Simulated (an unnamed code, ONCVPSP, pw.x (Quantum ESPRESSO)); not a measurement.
**Equation-of-state test of one ONCV potential (neodymium (Nd))**

```json
{
  "Element": "Nd (Z = 60)",
  "Generator": "ONCVPSP 4.0.1.1 (patched build)",
  "Type": "optimised norm-conserving Vanderbilt (ONCV)",
  "Functional": "PBE",
  "Relativity": "scalar-relativistic",
  "Frozen core": "[Kr] 4d10",
  "Valence charge": "14",
  "Reference configuration": "4f4 5s2 5p6 (charge +2)",
  "Partial waves": "5s: rc 2.50 bohr, ncon 4, nbas 9, qcut 5.8 1/bohr, 2 projectors, debl 1.8 Ha; 5p: rc 1.60 bohr, ncon 4, nbas 8, qcut 6 1/bohr, 2 projectors, debl 3.7 Ha; d scattering state at 0.38 Ha: rc 2.30 bohr, ncon 3, nbas 7, qcut 3.7 1/bohr, 2 projectors, debl 1 Ha; 4f: rc 1.70 bohr, ncon 4, nbas 9, qcut 11 1/bohr, 1 projector",
  "Local potential": "polynomial inside 1.15 bohr (lpopt 5, dvloc0 6 Ha)",
  "Core correction": "polynomial model core, fcfact 0.65"
}
```

In the s channel the program set the typed energies aside and used -1.964, 0.050 Ha. In the d channel the program set the typed energies aside and used 0.050, 1.050 Ha.

Atomic tests: cutoffs needed: 48 Ha and 52 Ha (the cutoffs (Ha) at which the residual kinetic energy of the hardest occupied pseudo-wave falls to 1 and 0.1 mHa per electron); ghost test: ghosts flagged at negative energy: s at -3.2 eV; GHOST(+) flagged for p at 191.2 eV; a true bound ghost makes a file unfit for plane-wave use; configuration tests: 3 of 4 tests not solved or not reliable.

Crystal test: sc Nd in pw.x 7.5, no spin, 12³ k-points, Fermi–Dirac smearing 0.01 Ry, cutoffs 125/500 Ry. The reference is all-electron LAPW (unnamed code) with the same functional, mesh and smearing; V0 and B0 come from Birch–Murnaghan fits to the pressures at five volumes. Errors are pseudo minus all-electron; Δ is the rms difference of the E(V) curves that follow from these fits, minima aligned, over ±6 % about the mean V0. Mesh and smearing are coarse, so the numbers serve the comparison and aren't converged zero-temperature values; the lattice is a test structure that the element need not adopt. Spin polarisation and strong correlation are left out, which matters for this element.

```tsv
V (Å³/atom)	P all-electron (GPa)	P pseudo (GPa)
17.527	5.68	5.90
17.989	2.18	2.48
18.450	-0.62	-0.23
18.911	-2.81	-2.36
19.372	-4.52	-4.09
```

All-electron: a0 = 2.637 Å (V0 = 18.34 Å³/atom), B0 = 104.2 GPa.

Pseudopotential: mean pressure error (GPa): +0.36; a0 (Å): 2.640; a0 error (%): +0.13; B0 error (%): -5.3; Δ (meV/atom): 1.5. Note: ghosts flagged at negative energy: s at -3.2 eV; GHOST(+) flagged for p at 191.2 eV. A true bound ghost makes a file unfit for plane-wave use. Atomic configuration tests: 3 of 4 tests not solved or not reliable.

At the middle volume, how do free energy and pressure move when the wave cutoff is lowered (ecutrho kept at four times it)?

```
cutoff (Ry)  shift of F (meV/atom)  shift of P (GPa)
         56               +18886.4           -394.67
         75                +2557.1           -152.12
        100                  +30.2             -3.92
```

The run at the middle volume (84 k-points, 12 iterations) took about 61 s on one core of a shared host (Neoverse-V1, 32 threads, 247 GiB, load 18).
